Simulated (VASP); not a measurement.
Runs of VASP 6.6.1 on BPd3. It takes space group Pm-3m (No. 221, cubic). The conventional cell has a = 3.759 Å, b = 3.759 Å, c = 3.759 Å, α = 90.00°, β = 90.00°, γ = 90.00°. Around Pd (site symmetry 4/mmm) lie 8 Pd at 2.66 Å and 4 B at 2.66 Å. Around B (site symmetry m-3m) lie 12 Pd at 2.66 Å. The cell was built by a generator and needn't be a form met in nature.

| task | level | U | cell | cutoff (eV) | gap on the mesh (eV) | pressure (GPa) |
| --- | --- | --- | --- | --- | --- | --- |
| single point | r2SCAN+U | Pd d U = 2.0 eV | Pm-3m, 13.28 Å³/atom | 520 | none | -5.4 |
| single point | revPBE | - | Pm-3m, 13.62 Å³/atom | 520 | none | -0.3 |
| single point | r2SCAN | - | Pm-3m, 13.13 Å³/atom | 520 | none | (a) |
| single point | PBEsol | - | Pm-3m, 12.82 Å³/atom | 520 | none | -0.4 |
| relaxation of cell and atoms | r2SCAN | - | relaxed | 600 | none | 0.0 |

Alike in all rows: potentials or basis VASP PAW PBE potentials, release 64 (Pd, B); no spin polarisation; k mesh 5 × 5 × 5; smearing gaussian 0.106 eV.

Problem. Estimate the missing entries.

Solution. (a) 0.6.

Caveats: the PAW data sets were made with another functional, which shifts forces and pressure a little; U without spin polarisation on a metal has little footing (some runs); the U is typed as a test and isn't derived for this compound (some runs).

A k mesh can miss the band edges, and the runs leave out spin-orbit coupling on Pd.

A gap of «none» marks a metal or a gap under the smearing width.

Wall time of the runs with 4 atoms in the input: PBEsol single point, 8.2 s; revPBE single point, 8.3 s; r2SCAN+U single point, 32 s; r2SCAN single point, 34 s; r2SCAN cell relaxation, 1.8 min. They ran on one MPI rank of AMD EPYC 9R45 (Zen 5). Launch command: `mpirun -np 1 vasp_std > vasp.out`. The times give a sense of scale, and aren't a controlled comparison. The hosts were shared with other jobs, which can slow a run.
